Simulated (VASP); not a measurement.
Crystal: Lu2Se3.

```
Lu Se
1.0
     4.05058    0.00000    0.00000
    -2.02529    3.50791    0.00000
     0.00000    0.00000   10.60520
Lu Se
2 3
Cartesian
  2.0253 1.1693 1.8579
  0.0000 2.3386 8.7473
  2.0253 1.1693 7.3811
  0.0000 2.3386 3.2241
  0.0000 0.0000 0.0000
```

The cell was built by a generator and needn't be a form met in nature.

Base run:

| Property | Result |
| --- | --- |
| Program | VASP 6.6.1 |
| Functional | SCAN |
| Potentials or basis | VASP PAW PBE potentials, release 64 (Lu, Se) |
| Cutoff | 520 eV |
| k mesh | 6 × 6 × 3 |
| Occupations | fermi-dirac, width 0.05 eV |
| Spin | no spin polarisation |

Its results: band gap on the k mesh 2.32 eV, indirect (least direct gap 3.01 eV); pressure -1.6 GPa; largest force 0.265 eV/Å.

After a change of settings the same cell gave: band gap on the k mesh 1.93 eV, indirect (least direct gap 2.55 eV); pressure 0.2 GPa; largest force 0.039 eV/Å. Which change was it?
A. functional from SCAN to RPBE
B. functional from SCAN to AM05
C. functional from SCAN to BLYP
D. functional from SCAN to PBE

D.

SCAN gives the wider gap, since meta-GGAs in the generalised Kohn-Sham scheme recover part of the derivative discontinuity.

Caveats: spin-orbit coupling is left out, which moves the levels of the heavy elements; the PAW data sets were made with another functional, which shifts forces and pressure a little (some runs); this functional lacks dispersion, which binds the layers, so the pressure and a relaxed spacing across them are unreliable (some runs).

Time and hardware: 10 timed runs behind this (inputs of 5 atoms) took 8.9 to 33 min of wall time each (median 9.6 min), on one MPI rank of Intel Xeon Platinum 8488C (Sapphire Rapids). For example: PBE band structure, 8.9 min; BLYP band structure, 9.5 min; AM05 band structure, 9.6 min; RPBE band structure, 9.7 min; SCAN band structure, 33 min. Launch command: `mpirun -np 1 vasp_std > vasp.out`. This isn't a like-for-like benchmark. The hosts were shared with other jobs, which can slow a run.
